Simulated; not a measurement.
Level of theory: DFT PBE, scalar-relativistic, plane waves, PAW. All cells share a 420 eV cutoff and Γ-centred k meshes spaced at most about 0.3 Å⁻¹ (about 0.25 or finer for metals, 2π included). No spin polarisation.

Each guess is relaxed in cell and atoms at zero pressure, on a coarse mesh first where it starts far from rest and then on a converged one. The steps can't lower the symmetry of the start, but it can rise. Energies are static (0 K, no zero-point motion).

Two unrelaxed guesses for SrLi₆:

A.

```
Li Sr
1.0
     4.45787    0.00000    0.00000
     0.00000    4.45787    0.00000
     0.00000    0.00000    4.45787
Li Sr
6 1
Direct
  0.69892 0.00000 0.00000
  0.30108 0.00000 0.00000
  0.00000 0.00000 0.69892
  0.00000 0.00000 0.30108
  0.00000 0.30108 0.00000
  0.00000 0.69892 0.00000
  0.50000 0.50000 0.50000
```

B.

```
Li Sr
1.0
     3.45641    0.00000    0.00000
    -1.72820    2.99334    0.00000
     0.00000    0.00000   17.67717
Li Sr
6 1
Direct
  0.33333 0.66667 0.56566
  0.66667 0.33333 0.69699
  0.33333 0.66667 0.82832
  0.66667 0.33333 0.17168
  0.33333 0.66667 0.30301
  0.66667 0.33333 0.43434
  0.00000 0.00000 0.00000
```

Question: Where do they end, and which end is lower?

Answer: B ends lower, by 270 meV/atom. A: Pm-3m at 12.7 Å³/atom → Pm-3m at 33.1 Å³/atom; B: P-3m1 at 26.1 Å³/atom → P-3m1 at 27.0 Å³/atom. Counting all near atoms (those within 1.25 times the shortest distance at each site; a plus sign parts nearer from farther groups; a slash parts the counts of unlike sites), the end of A has Sr 24, Li 1+4 and the end of B has Sr 12, Li 3+9/6+6. End of A. Conventional cell: a = 6.142 Å. Li is surrounded by 1 Li at 2.38 Å, 4 Li at 2.66 Å, 1 Li at 3.76 Å and 4 Sr at 4.50 Å; Sr is surrounded by 24 Li at 4.50 Å. End of B. Conventional cell: a = 3.554 Å, c = 17.282 Å. Li on its first site has 6 Li at 3.05–3.06 Å and 6 Li at 3.55 Å; Li on its second site has 6 Li at 3.05–3.07 Å and 6 Li at 3.55 Å; Sr has 6 Sr at 3.55 Å and 6 Li at 3.60 Å; 1 more site not described.

Cells without such a test can be saddle points. Shaken at random and relaxed again, the end of B came back. Even the lowest of the cells shown lies +0.13 eV/atom against the elements. Some structure types and database cells were kept out of the candidates from the start, so a known form may be missing.
